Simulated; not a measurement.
TlI built on the CsCl prototype, relaxed with r2SCAN. Space group Pm-3m (No. 221), cubic; conventional cell a = 4.244 Å, 38.22 Å³ an atom. Tl has 8 I at 3.68 Å; I has 8 Tl at 3.68 Å.

The axes x, y and z are those of this cell:
```
CELL_PARAMETERS angstrom
4.24414 0.00000 0.00000
0.00000 4.24414 0.00000
0.00000 0.00000 4.24414
ATOMIC_POSITIONS crystal
Tl 0.00000 0.00000 0.00000
I 0.50000 0.50000 0.50000
```

Unstrained: With PBE the valence top lies at Γ–R (0.33 of the way from Γ) and the conduction bottom at R, 1.727 eV higher; the smallest vertical gap, at X, is 2.042 eV. r2SCAN gives an indirect gap of 2.070 eV, from k = (0.169, 0.172, 0.172) to R; the least direct gap is 2.479 eV at X. With HSE06 the valence top lies at k = (0.169, 0.172, 0.172) and the conduction bottom at R, 2.373 eV higher; the smallest vertical gap, at X, is 2.678 eV. Meshes: PBE 6×6×6, r2SCAN 6×6×6, HSE06 4×4×4. Strains are changes of length per length. After each strain the atoms were relaxed again with r2SCAN within the symmetry that the strain leaves, so tilts or polar shifts that break it weren't tested; points keep the names that they have in the unstrained zone. The values are computed, spin-unpolarised, and not measurements.

(1) Estimate what uniaxial +0.49 % along z, other directions held does to the gap.

(2) Apply isotropic -3.5 % on every length. How far does the gap move, against the unstrained cell?

(3) Estimate what uniaxial +0.36 % along x, other directions held does to the gap.

Results:

(1) r2SCAN: the gap goes from 2.070 to 2.078 eV (+0.008 eV); the edges go from (0.169, 0.172, 0.172) → R to (0.169, 0.169, 0.174) → R. HSE06: the gap goes from 2.373 to 2.383 eV (+0.010 eV); the edges go from (0.169, 0.172, 0.172) → R to (0.169, 0.169, 0.174) → R. The r2SCAN energy rises by 0.1 meV an atom.

(2) r2SCAN: the gap goes from 2.070 to 1.653 eV (-0.417 eV); the edges go from (0.169, 0.172, 0.172) → R to X → R. HSE06: the gap goes from 2.373 to 1.839 eV (-0.534 eV); the edges go from (0.169, 0.172, 0.172) → R to X → R. The r2SCAN energy rises by 31.0 meV an atom.

(3) r2SCAN: the gap goes from 2.070 to 2.076 eV (+0.006 eV); the edges go from (0.169, 0.172, 0.172) → R to (0.172, 0.169, 0.169) → R. HSE06: the gap goes from 2.373 to 2.381 eV (+0.008 eV); the edges go from (0.169, 0.172, 0.172) → R to (0.172, 0.169, 0.169) → R. The r2SCAN energy rises by 0.0 meV an atom.

Spin-orbit coupling is left out; in compounds of Pb, Bi, Tl or Hg it can lower a gap by up to about 1 eV, split its edges or invert the bands.

Where an edge lies off the special points, it is a point of the mesh or the k point where a search put PBE's edge or least direct gap, reused for the other functionals, whose own edges may lie a little apart.

Coordinates of k points refer to the reciprocal vectors of the primitive cell of the runs.

The meshes of the hybrids are coarse, so their gaps aren't converged to the digits shown.

Run times: 12 timed runs behind this (inputs of 2 atoms) needed 4.4 s to 2.9 min of wall time each (median 36 s), on 2 to 4 threads of Intel Xeon at 2.5 GHz (Skylake/Cascade Lake), where recorded. For example: r2SCAN single point (4 runs), 4.4 to 12 s each on 2 to 4 threads; PBE band structure, 8.7 s on 2 threads; r2SCAN relaxation, 36 s on 2 threads; PBE relaxation, 37 s on 2 threads; HSE06 single point (4 runs), 74 s to 2.9 min each on 2 to 4 threads. Launch command of the longest: `dft run input.yaml --threads 2 --pin off --max-ram 2211MiB --backend cpu --events-out ev --progress --plain --runs-dir out`. The times give a sense of scale, and aren't a controlled comparison. Some hosts were shared, and the program was a development build.
